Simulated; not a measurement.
**Structure relaxation of PbO3**

These are results of DFT PBE, scalar-relativistic, plane waves, PAW, not measurements. Cutoff 420 eV, Γ-centred k mesh, Gaussian smearing, no spin polarisation in the final step.

A relaxed cell is given with its space group left out.

```
CELL_PARAMETERS angstrom
4.04961 0.00000 0.00000
-2.02481 3.50707 0.00000
0.00000 0.00000 4.20913
ATOMIC_POSITIONS crystal
Pb 0.00000 0.00000 0.00000
O 0.00000 0.00000 0.50000
O 0.33333 0.66667 0.00000
O 0.66667 0.33333 0.00000
```

Energies over the elements count from the elements' standard structures at the same level (O₂ as a molecule), with no empirical corrections.

(1) What space group does it have?

(2) How far does it lie from the elements in energy?

(3) Is it a metal?

Results:

(1) P6/mmm (No. 191). Conventional cell: a = 4.050 Å, c = 4.209 Å. Pb is coordinated by 2 O at 2.10 Å and 6 O at 2.34 Å; O on Wyckoff site b (1 atom of the primitive cell) has 2 Pb at 2.10 Å; around O on Wyckoff site c (2 atoms of the primitive cell) lie 3 Pb at 2.34 Å and 3 O at 2.34 Å.

(2) 0.32 eV/atom.

(3) Yes, bands cross the Fermi level on the 12×12×12 mesh.

The final run used a 12×12×12 mesh on its 4-atom cell and 0.10 eV smearing. For metals, differences of a few meV/atom aren't resolved. Spin–orbit coupling is left out. The cell came from a trial start, so PbO3 may not exist in this structure.

Cost: 3 runs of about 0.29 core-minutes in all, on AMD EPYC 9B45 (Zen 5) (shared hosts).